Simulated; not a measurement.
Theory: DFT PBE, scalar-relativistic, plane waves, PAW. Settings: cutoff 420 eV, Γ-centred meshes spaced at most about 0.3 Å⁻¹, and about 0.25 Å⁻¹ or finer for metals (2π included), Gaussian smearing. No spin polarisation.

Temperature and zero-point effects are left out.

**Question.** Order these relaxed structures of NaS3 by energy, lowest first, with the energy over the lowest of them.
A.

```
Na S
1.0
     4.12856    0.00000    0.00000
     0.00000    4.12856    0.00000
     0.00000    0.00000    4.12856
Na S
1 3
Direct
  0.00000 0.00000 0.00000
  0.00000 0.50000 0.50000
  0.50000 0.00000 0.50000
  0.50000 0.50000 0.00000
```

B.

```
Na S
1.0
     4.83866    0.00000    0.00000
    -2.41933    4.19040    0.00000
     0.00000    0.00000   10.41321
Na S
2 6
Cartesian
  0.0000 2.7936 2.6033
  2.4193 1.3968 7.8099
  0.0000 0.0000 2.6033
  0.0000 0.0000 7.8099
  0.0000 2.7936 6.8020
  2.4193 1.3968 1.5954
  0.0000 2.7936 8.8178
  2.4193 1.3968 3.6112
```

C.

```
Na S
1.0
     0.00000    3.31750    3.31750
     3.31750    0.00000    3.31750
     3.31750    3.31750    0.00000
Na S
1 3
Direct
  0.00000 0.00000 0.00000
  0.50000 0.50000 0.50000
  0.25000 0.25000 0.25000
  0.75000 0.75000 0.75000
```

D.

```
Na S
1.0
     5.20494    0.00000    0.00000
     0.00000    5.20494    0.00000
     0.00000    0.00000    5.20494
Na S
2 6
Cartesian
  0.0000 0.0000 0.0000
  2.6025 2.6025 2.6025
  0.0000 2.6025 1.3012
  0.0000 2.6025 3.9037
  1.3012 0.0000 2.6025
  3.9037 0.0000 2.6025
  2.6025 3.9037 0.0000
  2.6025 1.3012 0.0000
```

E.

```
Na S
1.0
     5.26843    0.00000    0.00000
    -2.63421    4.56259    0.00000
     0.00000    0.00000    3.59124
Na S
1 3
Direct
  0.00000 0.00000 0.50000
  0.50000 0.00000 0.50000
  0.00000 0.50000 0.50000
  0.50000 0.50000 0.50000
```

**Answer.** B (0 meV/atom), E (37 meV/atom), A (103 meV/atom), D (160 meV/atom), C (287 meV/atom). Forms: B P6_3/mmc; E P6/mmm; A Pm-3m; D Pm-3n; C BiF3 (D0_3) type, Fm-3m. Counting S atoms around Na (those within 1.25 times the shortest such distance or 1.15 times the sum of covalent radii; a plus sign parts nearer from farther groups): B has Na 9; E has Na 6; A has Na 12; D has Na 12; C has Na 8+6. B holds S–S pairs (shortest 2.02 Å) (bonds between like non-metal atoms; other contacts aren't counted). All come from invented guesses. Even the lowest of the cells shown lies +0.19 eV/atom against the elements.

No dispersion correction is applied, so the spacing and binding between layers, chains or molecules are poorly described (P6_3/mmc), and this can change margins and order among such cells. In P6/mmm, Pm-3m, Fm-3m an odd number of electrons in the primitive cell allows no gap without spin; a larger cell or a magnetic state could open one. Cells relaxed within their symmetry can be saddle points. Some structure types and database cells were kept out of the candidates from the start, so a known form may be missing.
